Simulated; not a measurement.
# Two self-consistent states of NiO

Aim: solve NiO (a structure type of another compound, with these elements put in) from each of its saved states, at one geometry and mesh, and see which is lowest and how they differ.

Method: DFT, LDA, with U = 3.55 eV and J = 0.72 eV on Ni d, plane waves, PAW.

## Step 1: Geometry

The structure is hexagonal, space group P6_3mc (No. 186). Conventional cell: a = 3.074 Å, b = 3.074 Å, c = 4.925 Å, α = 90.00°, β = 90.00°, γ = 120.00°. Ni (site symmetry 3m) has 4 O at 1.87 to 1.88 Å as nearest neighbours. O (site symmetry 3m) has 4 Ni at 1.87 to 1.88 Å as nearest neighbours.

Structure file:

```
Ni O
1.0
     3.07439    5.32499    0.00000
    -1.53719    2.66249    0.00000
     0.00000    0.00000    4.92504
Ni O
4 4
Direct
  0.16665 0.33340 0.00000
  0.66665 0.33340 0.00000
  0.33330 0.66670 0.50000
  0.83330 0.66670 0.50000
  0.16665 0.33340 0.38230
  0.66665 0.33340 0.38230
  0.33330 0.66670 0.88230
  0.83330 0.66670 0.88230
```

The states: A, Ni1 up, Ni2 up, Ni3 up, Ni4 up (collinear spin); B, Ni1 up, Ni2 down, Ni3 up, Ni4 down (collinear spin). Each run reads its own saved solution as saved_state.

## Step 2: State A: the run

Contents of input.yaml:

```yaml
crystal:
  lattice:
    - [3.074386, 5.324988, 0.0]
    - [-1.537193, 2.662494, 0.0]
    - [0.0, 0.0, 4.925037]
  atoms:
    - { symbol: Ni, position: [0.16665, 0.3334, 0.0], spin: 0.24 }
    - { symbol: Ni, position: [0.66665, 0.3334, 0.0], spin: 0.24 }
    - { symbol: Ni, position: [0.3333, 0.6667, 0.5], spin: 0.24 }
    - { symbol: Ni, position: [0.8333, 0.6667, 0.5], spin: 0.24 }
    - { symbol: O, position: [0.16665, 0.3334, 0.3823] }
    - { symbol: O, position: [0.66665, 0.3334, 0.3823] }
    - { symbol: O, position: [0.3333, 0.6667, 0.8823] }
    - { symbol: O, position: [0.8333, 0.6667, 0.8823] }
  symmetry: { detect: false, time_reversal: true }
kpoints:
  mp_grid: { grid: [4, 8, 4], shift: [0, 0, 0] }
magnetization:
  spin_polarized: true
scf:
  occupations: { method: fermi_dirac }
  lower_state_search: "off"
  max_iter: 200
hamiltonian:
  pseudopotentials: { kind: paw }
  xc: lda
  hubbard:
    projectors: all-electron-ortho-atomic
    sites: [{ species: Ni, l: d, u: 3.55, j: 0.72 }]
    double_counting: amf
basis:
  ecutwfc: 420
  fft_grid_basis: typed
output:
  forces: true
  stress: true
  eigenvalues: true
  bader: true
  populations: true
  elf: true
  write_potential: true
  volumetric_format: npy
  dos:
    e_range: [-12, 8]
    de: 0.05
    projected: { site_lists: { Ni: [Ni], O: [O] } }
checkpoint:
  read: saved_state
```

The program printed, cut to the lines that bear on the results:

```text
Warning: RAYON_NUM_THREADS=1 ignored (pool sized by the plan → 1); use --threads N
Ni: projections on atomic orbitals take those of the free atom [Ne] 3s2 3p6 3d8 4s2, of charge +0.00 (hamiltonian.pseudopotentials.projection_atoms); the dataset's partial waves leave at most 1.6e-6 of an orbital's norm unspanned inside its sphere
O: projections on atomic orbitals take those of the free atom [He] 2s2 2p4, of charge +0.00 (hamiltonian.pseudopotentials.projection_atoms); the dataset's partial waves leave at most 1.9e-8 of an orbital's norm unspanned inside its sphere
[...]
Pseudopotentials: kind: paw
Pseudopotential: Ni, paw, valence charge 18, recommended cutoff 420 eV (normal), Ni.paw
Pseudopotential: O, paw, valence charge 6, recommended cutoff 420 eV (normal), O.paw
Functional definition: SPW92
[...]
Crystal: 8 atoms, lattice volume = 80.628 Å³
Basis set: ecut = 420 eV, 1583 PW (Γ)
Bands: 59, of which v1, the nominal top of the filled ones, is band 48 counted from 1 (47 counted from 0)
Symmetry: 1 space group operations
k-points: 68 of 128 (time reversal used)
[...]
Starting moments: Σ|m| = 0.96 μB on 4 of 8 sites; this step starts from the density that it was given
[...]
SCF iter   1: F=—  HF=-25309.173868 eV  |F-HF|=—  |Δ(HF+E_count)|=         —  Δρ=4.12e-2 (↑8.36e-3 ↓4.12e-2)  dr2=6.98e-2  dr2_m=3.77e-1  M=6.733 μB ∫|m|=6.762 μB  β_m=1.00  ethr=7.32e-5  ⟨swp⟩=1.9  Hψ=35130  notcnv=0
[...]
--- Forces (eV/Å), atoms counted from 1 ---
  atom   1  Ni    -0.18417724    -0.08003305    -0.22094412
  atom   2  Ni    -0.00629688     0.00665412    -0.01284397
  atom   3  Ni     0.18417993     0.08004375    -0.22091634
  atom   4  Ni     0.00626236    -0.00666029    -0.01283897
  atom   5  O     -0.22402435    -0.44799120     0.34207245
  atom   6  O     -0.16200816     0.63096241    -0.10831998
  atom   7  O      0.22397032     0.44795956     0.34210742
  atom   8  O      0.16208871    -0.63093485    -0.10832414
[...]
--- Stress (GPa, compression-positive) ---
       14.223169       0.195982      -0.000056
        0.195933      12.006055      -0.000023
       -0.000059      -0.000021      11.097936
  P = ⅓ Tr σ = 12.4424 GPa (124.424 kbar)
--- Band table (eV; the first three rows and the last of 136) ---
[...]
Occupation matrices written to <dir>
--- Löwdin populations: 8 sites ---
  site symbol       q [e]    m [muB]
     0     Ni     16.8998     1.3433
     1     Ni     16.8917     1.3352
     2     Ni     16.8998     1.3432
     3     Ni     16.8917     1.3352
     4      O      6.9158     0.3693
     5      O      6.9509     0.2818
     6      O      6.9158     0.3693
     7      O      6.9509     0.2818
  spilling = 0.007120 (of n_electrons = 96.000000)
--- Bader charges: 8 sites ---
  site symbol  charge [e]  shift [e]    m [muB]
     0     Ni      1.0958     0.0096     1.4302
     1     Ni      1.1016     0.0095     1.4134
     2     Ni      1.0958     0.0096     1.4302
     3     Ni      1.1016     0.0095     1.4134
     4      O     -1.0915     0.0099     0.2723
     5      O     -1.1060     0.0093     0.2287
     6      O     -1.0915     0.0099     0.2723
     7      O     -1.1060     0.0093     0.2287
  estimated error of the sums over rays = 2.8e-4 e
```

Wall time 6.4 min (1 thread of an Arm CPU, shared host); peak memory 0.75 GiB.

## Step 3: What state A looks like

Counts of states in windows (eV from the Fermi level; tetrahedra), total and projected:

```
from    to  total    up  down   Ni d   O p
-8.0  -7.0   7.17  4.00  3.18   1.53  4.77
-7.0  -6.0  10.19  7.26  2.94   3.57  6.31
-6.0  -5.0   6.61  0.74  5.86   1.84  4.61
-5.0  -4.0   0.05  0.03  0.02   0.04  0.01
-4.0  -3.0   4.63  4.24  0.39   4.24  0.27
-3.0  -2.0  14.80  7.30  7.52  13.47  1.05
-2.0  -1.0   5.90  3.95  1.94   4.18  1.46
-1.0   0.0   6.63  3.85  2.78   4.41  1.95
 0.0   1.0   4.43  0.62  3.81   3.38  0.83
 1.0   2.0   3.62  0.07  3.54   2.52  0.85
 2.0   3.0   0.37  0.20  0.17   0.05  0.08
 3.0   4.0   0.61  0.32  0.29   0.02  0.11
 4.0   5.0   1.02  0.55  0.47   0.02  0.15
```

Gathered by element (positive charge: electrons given up):

```csv
element,atoms,Bader charge (e),Bader volume (Å³),Löwdin charge (e),"Bader moment, size (μB)"
Ni,4,+1.10,9.8 to 9.9,+1.10 to +1.11,1.41 to 1.43
O,4,-1.11 to -1.09,10.2 to 10.4,-0.95 to -0.92,0.23 to 0.27
```

Löwdin charges rest on a small set of atomic orbitals that misses 0.7 % of the electrons, so they need not add up to the cell's charge and can differ from Bader's even in sign.

Eigenvalues of the corrected shells' occupation matrices:

```
atom  shell  spin               eigenvalues
 Ni1      d    up  0.92 0.97 0.99 0.99 0.99
 Ni1      d  down  0.22 0.45 0.89 0.97 0.97
 Ni2      d    up  0.92 0.97 0.99 0.99 0.99
 Ni2      d  down  0.28 0.36 0.91 0.97 0.97
 Ni3      d    up  0.92 0.97 0.99 0.99 0.99
 Ni3      d  down  0.22 0.45 0.89 0.97 0.97
 Ni4      d    up  0.92 0.97 0.99 0.99 0.99
 Ni4      d  down  0.28 0.36 0.91 0.97 0.97
```

The main site moments: Ni1 up, Ni2 up, Ni3 up, Ni4 up.

## Step 4: State B: the run

Edit input.yaml of step 2 so:

```diff
@@ -6,6 +6,6 @@
   atoms:
-    - { symbol: Ni, position: [0.16665, 0.3334, 0.0], spin: 0.24 }
-    - { symbol: Ni, position: [0.66665, 0.3334, 0.0], spin: 0.24 }
-    - { symbol: Ni, position: [0.3333, 0.6667, 0.5], spin: 0.24 }
-    - { symbol: Ni, position: [0.8333, 0.6667, 0.5], spin: 0.24 }
+    - { symbol: Ni, position: [0.16665, 0.3334, 0.0], spin: 2.0 }
+    - { symbol: Ni, position: [0.66665, 0.3334, 0.0], spin: -2.0 }
+    - { symbol: Ni, position: [0.3333, 0.6667, 0.5], spin: 2.0 }
+    - { symbol: Ni, position: [0.8333, 0.6667, 0.5], spin: -2.0 }
     - { symbol: O, position: [0.16665, 0.3334, 0.3823] }
@@ -14,5 +14,18 @@
     - { symbol: O, position: [0.8333, 0.6667, 0.8823] }
-  symmetry: { detect: false, time_reversal: true }
 kpoints:
   mp_grid: { grid: [4, 8, 4], shift: [0, 0, 0] }
+  band_path:
+    path:
+      - [0.0, 0.0, 0.0]
+      - [0.99999989, -2.2e-07, 0.0]
+      - [1.33333289, 0.333333, 0.0]
+      - [0.0, 0.0, 0.0]
+      - [0.0, 0.0, 0.5]
+      - [0.99999989, -2.2e-07, 0.5]
+      - [1.33333289, 0.333333, 0.5]
+      - [0.0, 0.0, 0.5]
+      - [0.99999989, -2.2e-07, 0.5]
+      - [0.99999989, -2.2e-07, 0.0]
+      - [1.33333289, 0.333333, 0.5]
+    npoints: 6
 magnetization:
```

The program printed, cut to the lines that bear on the results:

```text
Warning: RAYON_NUM_THREADS=1 ignored (pool sized by the plan → 1); use --threads N
Ni: projections on atomic orbitals take those of the free atom [Ne] 3s2 3p6 3d8 4s2, of charge +0.00 (hamiltonian.pseudopotentials.projection_atoms); the dataset's partial waves leave at most 1.6e-6 of an orbital's norm unspanned inside its sphere
O: projections on atomic orbitals take those of the free atom [He] 2s2 2p4, of charge +0.00 (hamiltonian.pseudopotentials.projection_atoms); the dataset's partial waves leave at most 1.9e-8 of an orbital's norm unspanned inside its sphere
[...]
[... 4 set-up lines as earlier in the session ...]
[...]
Crystal: 8 atoms, lattice volume = 80.628 Å³
Basis set: ecut = 420 eV, 1583 PW (Γ)
[...]
        0.000000       0.000000      14.493243
  P = ⅓ Tr σ = 13.9567 GPa (139.567 kbar)
--- Band table (eV; the first three rows and the last of 108) ---
[...]
Occupation matrices written to <dir>
--- Löwdin populations: 8 sites ---
  site symbol       q [e]    m [muB]
     0     Ni     16.8831     1.3548
     1     Ni     16.8831    -1.3548
     2     Ni     16.8831     1.3548
     3     Ni     16.8831    -1.3548
     4      O      6.9473     0.1387
     5      O      6.9473    -0.1387
     6      O      6.9473     0.1387
     7      O      6.9473    -0.1387
  spilling = 0.007069 (of n_electrons = 96.000000)
--- Bader charges: 8 sites ---
  site symbol  charge [e]  shift [e]    m [muB]
     0     Ni      1.1080     0.0095     1.4075
     1     Ni      1.1080     0.0095    -1.4075
     2     Ni      1.1080     0.0095     1.4075
     3     Ni      1.1080     0.0095    -1.4075
     4      O     -1.1080     0.0095     0.1199
     5      O     -1.1080     0.0095    -0.1199
     6      O     -1.1080     0.0095     0.1199
     7      O     -1.1080     0.0095    -0.1199
  estimated error of the sums over rays = 3.3e-4 e
```

It took 4.6 min on 1 thread of an Arm CPU, shared host; peak memory 0.86 GiB.

## Step 5: What state B looks like

Counts of states in windows (eV from the Fermi level; tetrahedra), total and projected:

```
from    to  total    up  down   Ni d   O p
-8.0  -7.0   7.86  3.94  3.94   1.82  5.15
-7.0  -6.0  11.68  5.84  5.84   4.18  7.20
-6.0  -5.0   4.39  2.20  2.20   1.20  3.08
-5.0  -4.0   0.04  0.02  0.02   0.04  0.00
-4.0  -3.0   7.89  3.94  3.94   7.19  0.52
-3.0  -2.0  12.80  6.40  6.40  11.23  1.24
-2.0  -1.0   6.57  3.28  3.28   4.53  1.77
-1.0   0.0   4.71  2.36  2.36   3.02  1.51
 0.0   1.0   5.81  2.91  2.91   4.45  1.05
 1.0   2.0   2.28  1.14  1.14   1.54  0.57
 2.0   3.0   0.45  0.22  0.22   0.05  0.10
 3.0   4.0   0.64  0.32  0.32   0.02  0.11
 4.0   5.0   1.09  0.55  0.55   0.03  0.15
```

Gathered by element (positive charge: electrons given up):

```csv
element,atoms,Bader charge (e),Bader volume (Å³),Löwdin charge (e),"Bader moment, size (μB)"
Ni,4,+1.11,9.8,+1.12,1.41
O,4,-1.11,10.3,-0.95,0.12
```

Löwdin charges rest on a small set of atomic orbitals that misses 0.7 % of the electrons, so they need not add up to the cell's charge and can differ from Bader's even in sign.

Eigenvalues of the corrected shells' occupation matrices:

```csv
atom,shell,spin,eigenvalues
Ni1,d,up,0.94 0.97 0.98 0.99 0.99
Ni1,d,down,0.25 0.34 0.93 0.98 0.99
Ni2,d,up,0.25 0.34 0.93 0.98 0.99
Ni2,d,down,0.94 0.97 0.98 0.99 0.99
Ni3,d,up,0.94 0.97 0.98 0.99 0.99
Ni3,d,down,0.25 0.34 0.93 0.98 0.99
Ni4,d,up,0.25 0.34 0.93 0.98 0.99
Ni4,d,down,0.94 0.97 0.98 0.99 0.99
```

The main site moments: Ni1 up, Ni2 down, Ni3 up, Ni4 down.

## Step 6: The states side by side

```
state  free energy (meV/atom)  largest site moment (μB)  size of the net moment (μB/cell)  gap (eV)  pressure (GPa)  largest force (eV/Å)  SCF cycles
    A                     8.8                      1.43                              6.69     metal            12.4                  0.66          33
    B                     0.0                      1.41                              0.00     metal            14.0                  0.47          15
```

**Reading.** State B wins by 8.8 meV per atom over A. At the same volume their pressures differ by 1.5 GPa. Every run converged, so convergence alone does not show that a state is the lowest.

Caveats: the k mesh is coarse if the cell is a metal.
